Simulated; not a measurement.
Crystals in the rock-salt structure, computed with PBE (plane-wave DFT, scalar-relativistic, harmonic phonons, no LO–TO term at Γ; fixed occupations; no spin; PAW, where unfrozen means all-electron datasets; each on its own modest k mesh, which can be coarse for ε∞).

```json
{"crystal": "LiF [Li]", "cell": "relaxed", "k mesh": "6×6×6", "potentials": "unfrozen PAW", "phonons by": "linear response", "Å³/atom": "8.40", "top Γ mode (cm⁻¹)": "268", "lowest mode at X = [0.5, 0, 0.5] (cm⁻¹)": "239", "top mode at X = [0.5, 0, 0.5] (cm⁻¹)": "444", "mean ε∞": "2.05", "mean Born charge of the element in brackets (e)": "1.05"}
{"crystal": "LiCl [Li]", "cell": "relaxed", "k mesh": "6×6×6", "potentials": "unfrozen PAW", "phonons by": "linear response", "Å³/atom": "17.08", "top Γ mode (cm⁻¹)": "168", "lowest mode at X = [0.5, 0, 0.5] (cm⁻¹)": "127", "top mode at X = [0.5, 0, 0.5] (cm⁻¹)": "210", "mean ε∞": "2.94", "mean Born charge of the element in brackets (e)": "1.19"}
{"crystal": "NaH [Na]", "cell": "typed", "k mesh": "6×6×6", "potentials": "unfrozen PAW", "phonons by": "linear response", "Å³/atom": "14.08", "top Γ mode (cm⁻¹)": "?", "lowest mode at X = [0.5, 0, 0.5] (cm⁻¹)": "?", "top mode at X = [0.5, 0, 0.5] (cm⁻¹)": "?", "mean ε∞": "?", "mean Born charge of the element in brackets (e)": "?"}
{"crystal": "MgS [Mg]", "cell": "relaxed", "k mesh": "6×6×6", "potentials": "unfrozen PAW", "phonons by": "linear response", "Å³/atom": "17.88", "top Γ mode (cm⁻¹)": "?", "lowest mode at X = [0.5, 0, 0.5] (cm⁻¹)": "?", "top mode at X = [0.5, 0, 0.5] (cm⁻¹)": "?", "mean ε∞": "?", "mean Born charge of the element in brackets (e)": "?"}
{"crystal": "KH [K]", "cell": "typed", "k mesh": "6×6×6", "potentials": "unfrozen PAW", "phonons by": "linear response", "Å³/atom": "23.15", "top Γ mode (cm⁻¹)": "433", "lowest mode at X = [0.5, 0, 0.5] (cm⁻¹)": "87", "top mode at X = [0.5, 0, 0.5] (cm⁻¹)": "640", "mean ε∞": "2.72", "mean Born charge of the element in brackets (e)": "0.99"}
{"crystal": "CaO [Ca]", "cell": "relaxed", "k mesh": "6×6×6", "potentials": "unfrozen PAW", "phonons by": "linear response", "Å³/atom": "14.09", "top Γ mode (cm⁻¹)": "255", "lowest mode at X = [0.5, 0, 0.5] (cm⁻¹)": "197", "top mode at X = [0.5, 0, 0.5] (cm⁻¹)": "382", "mean ε∞": "3.78", "mean Born charge of the element in brackets (e)": "2.35"}
```

Estimate the entries marked ?.

NaH: top Γ mode (cm⁻¹) 495, lowest mode at X = [0.5, 0, 0.5] (cm⁻¹) 137, top mode at X = [0.5, 0, 0.5] (cm⁻¹) 840, mean ε∞ 3.11, mean Born charge of the element in brackets (e) 0.97. MgS: top Γ mode (cm⁻¹) 224, lowest mode at X = [0.5, 0, 0.5] (cm⁻¹) 126, top mode at X = [0.5, 0, 0.5] (cm⁻¹) 292, mean ε∞ 5.34, mean Born charge of the element in brackets (e) 2.35.
